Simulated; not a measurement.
Input deck for the program, then the block of the output on the nuclei.

The cell is a Materials Project structure (computed, not necessarily an observed phase) whose atoms were relaxed with PBE, the cell held.

```yaml
crystal:
  lattice:
    - [9.15110591, 0.0, 0.0]
    - [0.0, 10.58299046, 0.0]
    - [0.0, 0.0, 9.20845207]
  atoms:
    - { symbol: K, position: [0.0531018565, 0.9550053849, 0.2077229876] }
    - { symbol: K, position: [0.1380682431, 0.25, 0.4167046058] }
    - { symbol: K, position: [0.3619317569, 0.75, 0.9167046058] }
    - { symbol: K, position: [0.6380682431, 0.25, 0.0832953942] }
    - { symbol: K, position: [0.8619317569, 0.75, 0.5832953942] }
    - { symbol: K, position: [0.9468981435, 0.4550053849, 0.7922770124] }
    - { symbol: K, position: [0.5531018565, 0.5449946151, 0.2922770124] }
    - { symbol: K, position: [0.4468981435, 0.0449946151, 0.7077229876] }
    - { symbol: K, position: [0.5531018565, 0.9550053849, 0.2922770124] }
    - { symbol: K, position: [0.0531018565, 0.5449946151, 0.2077229876] }
    - { symbol: K, position: [0.4468981435, 0.4550053849, 0.7077229876] }
    - { symbol: K, position: [0.9468981435, 0.0449946151, 0.7922770124] }
    - { symbol: V, position: [0.7833182386, 0.75, 0.0143796103] }
    - { symbol: V, position: [0.7166817614, 0.25, 0.5143796103] }
    - { symbol: V, position: [0.2833182386, 0.75, 0.4856203897] }
    - { symbol: V, position: [0.2166817614, 0.25, 0.9856203897] }
    - { symbol: S, position: [0.3317351661, 0.0818779566, 0.0510415684] }
    - { symbol: S, position: [0.1975087849, 0.25, 0.7520481688] }
    - { symbol: S, position: [0.3024912151, 0.75, 0.2520481688] }
    - { symbol: S, position: [0.6975087849, 0.25, 0.7479518312] }
    - { symbol: S, position: [0.8024912151, 0.75, 0.2479518312] }
    - { symbol: S, position: [-0.0002543303, 0.25, 0.079795489] }
    - { symbol: S, position: [0.5002543303, 0.75, 0.579795489] }
    - { symbol: S, position: [0.4997456697, 0.25, 0.420204511] }
    - { symbol: S, position: [1.0002543303, 0.75, 0.920204511] }
    - { symbol: S, position: [0.6682648339, 0.5818779566, 0.9489584316] }
    - { symbol: S, position: [0.8317351661, 0.4181220434, 0.4489584316] }
    - { symbol: S, position: [0.1682648339, 0.9181220434, 0.5510415684] }
    - { symbol: S, position: [0.6682648339, 0.9181220434, 0.9489584316] }
    - { symbol: S, position: [0.3317351661, 0.4181220434, 0.0510415684] }
    - { symbol: S, position: [0.1682648339, 0.5818779566, 0.5510415684] }
    - { symbol: S, position: [0.8317351661, 0.0818779566, 0.4489584316] }
kpoints:
  mp_grid: { grid: [3, 3, 3] }
scf:
  occupations: { method: fermi_dirac, width: 0.02 }
hamiltonian:
  xc: r2scan
  pseudopotentials: { kind: paw }
output:
  forces: true
  stress: true
  populations: true
  efg:
    quadrupole_moments_barn: { K: 0.0603, V: -0.052, S: -0.0694 }
    contact_densities: true
```

```sh
dft run input.yaml --threads 4 --pin off --max-ram 10240MiB --backend cpu --events-out ev --progress --plain --runs-dir out
```

Of the output, the block on the nuclei alone is shown; the set-up, the SCF iterations, energies, forces and stress are cut. One atom of each set with nearly equal values is shown.

```
--- PAW observables at the nuclei: V_zz in 10²¹ V/m², potentials from the cell's mean, atoms counted from 1 ---
  atom   1  K  V_zz =    +1.341829   η = 0.6287   by run symmetry: allowed   C_q = +1.9565 MHz
            electrostatic potential = -2063.133046 V   contact ρ = 34723.100798 e/Å³
  atom   2  K  V_zz =    +1.699642   η = 0.6464   by run symmetry: allowed   C_q = +2.4782 MHz
            electrostatic potential = -2062.686141 V   contact ρ = 34722.900479 e/Å³
  atom  13  V  V_zz =    -0.635472   η = 0.7009   by run symmetry: allowed   C_q = +0.7990 MHz
            electrostatic potential = -2683.492430 V   contact ρ = 65942.772905 e/Å³
  atom  17  S  V_zz =    +1.372057   η = 0.1254   by run symmetry: allowed   C_q = -2.3024 MHz
            electrostatic potential = -1630.181029 V   contact ρ = 19738.192899 e/Å³
  atom  18  S  V_zz =    +2.265547   η = 0.3399   by run symmetry: allowed   C_q = -3.8018 MHz
            electrostatic potential = -1630.281308 V   contact ρ = 19737.418551 e/Å³
  atom  22  S  V_zz =    +1.411369   η = 0.2764   by run symmetry: allowed   C_q = -2.3684 MHz
            electrostatic potential = -1630.133903 V   contact ρ = 19737.772735 e/Å³
```

Hardware: 4 threads of Intel Xeon Platinum 8375C CPU @ 2.90GHz (Ice Lake) (x86_64; 16 cores open to the job, memory cap 10.0 GiB, no GPU), a shared host with a load of 0.6 a core. Wall time 64 s, CPU time 3.7 min, peak memory 5.5 GiB.
